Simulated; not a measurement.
Computed with DFT PBE, scalar-relativistic, plane waves, PAW. All cells share a 420 eV cutoff and Γ-centred k meshes spaced at most about 0.3 Å⁻¹ (about 0.25 or finer for metals, 2π included). No spin polarisation.

These are static total energies at zero pressure.

Two relaxed structures of Sb₂Te₂O₃:

A.

```
CELL_PARAMETERS angstrom
8.32204 0.00000 0.00000
0.00000 8.97049 0.00000
0.00000 0.00000 5.77331
ATOMIC_POSITIONS crystal
Sb 0.88334 0.18064 0.61949
Sb 0.11666 0.81936 0.61949
Sb 0.88334 0.81936 0.11949
Sb 0.11666 0.18064 0.11949
Te 0.65874 0.55018 0.63695
Te 0.65874 0.44982 0.13695
Te 0.34126 0.55018 0.13695
Te 0.34126 0.44982 0.63695
O 0.94988 0.27760 0.32037
O 0.05013 0.72240 0.32037
O 0.00000 0.00000 0.49537
O 0.94988 0.72240 0.82037
O 0.05013 0.27760 0.82037
O 0.00000 0.00000 0.99537
```

B.

```
CELL_PARAMETERS angstrom
2.90974 1.67994 8.96040
-2.90974 1.67994 8.96040
0.00000 -3.35988 8.96040
ATOMIC_POSITIONS crystal
Sb 0.29572 0.29572 0.29572
Sb 0.70428 0.70428 0.70428
Te 0.45153 0.45153 0.45153
Te 0.54847 0.54847 0.54847
O 0.50000 0.50000 0.00000
O 0.00000 0.50000 0.50000
O 0.50000 0.00000 0.50000
```

Task: Which would you expect to be lower, and how large is the difference?

Result: A is lower, by 199 meV/atom. A has space group Pcc2 (No. 27), 30.8 Å³/atom and a gap of 0.70 eV on its mesh; B has space group R-3m (No. 166), 37.5 Å³/atom and no gap. Counting O atoms around Sb and Te (those within 1.25 times the shortest such distance or 1.15 times the sum of covalent radii; the shortest distance is added where it is long for a bond), A has Sb 3, Te 1 from 3.1 Å and B has Sb 3, Te 3 from 3.6 Å. A holds Te–Te chains (shortest 2.79 Å); B holds Te–Te pairs (shortest 2.61 Å). Both come from invented guesses.

Weakly bound directions are ill-defined at this level, which has no dispersion term (R-3m), and this can change margins and order among such cells. These runs have no spin–orbit coupling, which can matter for Sb and Te. Kohn–Sham gaps at this level usually fall short of measured ones. The missing spin–orbit coupling can work the other way here. Cells relaxed within their symmetry can be saddle points.
